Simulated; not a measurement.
**Structure relaxation of Be3I**

These are results of DFT PBE, scalar-relativistic, plane waves, PAW, not measurements.

Be3I was placed on the anti-BiF3 (D0_3) structure type (Fm-3m, No. 225), with I in place of Bi, Be in place of F, at a guessed volume.

Input of the last, converged step (default PAW datasets):

```yaml
crystal:
  lattice:
    - [0.0, 3.0980093557, 3.0980093557]
    - [3.0980093557, 0.0, 3.0980093557]
    - [3.0980093557, 3.0980093557, 0.0]
  atoms:
    - { symbol: Be, position: [0.5, 0.5, 0.5] }
    - { symbol: Be, position: [0.25, 0.25, 0.25] }
    - { symbol: Be, position: [0.75, 0.75, 0.75] }
    - { symbol: I, position: [0.0, 0.0, 0.0] }
basis:
  ecutwfc: 420
kpoints:
  mp_grid: { grid: [14, 14, 14] }
hamiltonian:
  xc: pbe
scf:
  occupations: { method: gaussian, width: 0.1 }
output:
  forces: true
  stress: true
  eigenvalues: true
relax:
  adjacent_minimum: "off"
  f_tol: 0.01
  max_steps: 80
  cell: { stress_tol: 0.05 }
```

Launched as:

```bash
dft run input.yaml --threads 1 --pin off --max-ram 2560MiB --backend cpu --events-out ev --progress --plain --runs-dir out
```

The run took 11 s on 1 thread of Intel(R) Xeon(R) 6975P-C (Granite Rapids) (shared host), peak memory 0.42 GiB.

The program printed at the end:

```
SCF converged after 5 iterations
Free energy (F): -7785.592899 eV
Harris-Foulkes:  -7785.592899 eV  (|F-HF|=1.82e-12)
Internal energy: -7785.582108 eV  (E = F + TS)
E sigma→0 (E₀):  -7785.587503 eV
Entropy (-TS):   -0.010791 eV (-2.698 meV/atom)
Fermi energy:    9.544914 eV
--- Per-component energies (eV) ---
  E_band       = -334.098939
  E_kinetic    = 241.442316
  E_local      = -1955.267290  (includes V_loc(G=0)·N_el)
  E_nonlocal   = -78.822799
  E_hartree    = 1030.033145
  E_xc         = -184.220369
  E_vxc        = -187.092670  (∫ρ·V_xc dr)
  E_paw        = -4991.199681  (= ΣΔE_a)
  E_vpaw       = -414.424765  (= ΣTr[D̂ρ^β])
  E_aug_tail   = -0.000002  (compensation charges beyond the density's cutoff)
  E_ewald      = -1847.547428
  E_smearing   = -0.010791  (= −TS)
  E_closure    = 0.000000  (closes the sum)
  Σ components = -7785.592899   (vs F -7785.592899, Δ=0.00e0)
--- Forces (eV/Å), atoms counted from 1 ---
  atom   1  Be     0.00000000     0.00000000     0.00000000
  atom   2  Be     0.00000000     0.00000000     0.00000000
  atom   3  Be     0.00000000     0.00000000     0.00000000
  atom   4  I      0.00000000     0.00000000     0.00000000
  max |Σ_I F_I| component: 3.70e-17 eV/Å
--- Stress (GPa, compression-positive) ---
       -0.005320       0.000000       0.000000
        0.000000      -0.005320       0.000000
        0.000000       0.000000      -0.005320
  P = ⅓ Tr σ = -0.0053 GPa (-0.053 kbar)
--- Relaxed structure (3 steps of the walk, 3 accepted, 1 SCFs on fresh bases) ---
  F+E_penalty+E_count = -7785.59289876 eV   max|allowed force component| = 1.897e-16 eV/Å   (the final SCF, on the basis selected at the relaxed cell)
  cell:  # Å, volume = 58.8853 Å³
    - [0.000000, 3.087870, 3.087870]
    - [3.087870, 0.000000, 3.087870]
    - [3.087870, 3.087870, 0.000000]
  atoms:
    - { symbol: Be, position: [0.500000, 0.500000, 0.500000] }
    - { symbol: Be, position: [0.250000, 0.250000, 0.250000] }
    - { symbol: Be, position: [0.750000, 0.750000, 0.750000] }
    - { symbol: I, position: [0.000000, 0.000000, 0.000000] }
```

Absolute energies hang on the potentials; compare differences alone.

The result has space group Fm-3m (No. 225). Be on Wyckoff site b (1 atom of the primitive cell) is coordinated by 8 Be at 2.67 Å and 6 I at 3.09 Å; Be on Wyckoff site c (2 atoms of the primitive cell) has 4 Be at 2.67 Å, 4 I at 2.67 Å and 6 Be at 3.09 Å; I is coordinated by 8 Be at 2.67 Å and 6 Be at 3.09 Å.

Against the elements it lies at 1.40 eV/atom. The zero of energy is the elements' standard structures at the same level; no fitted shifts are applied.

The k mesh leaves about 4 meV/atom of noise in metals. Spin–orbit coupling is left out.

A structure relaxed within its symmetry needn't be a true minimum.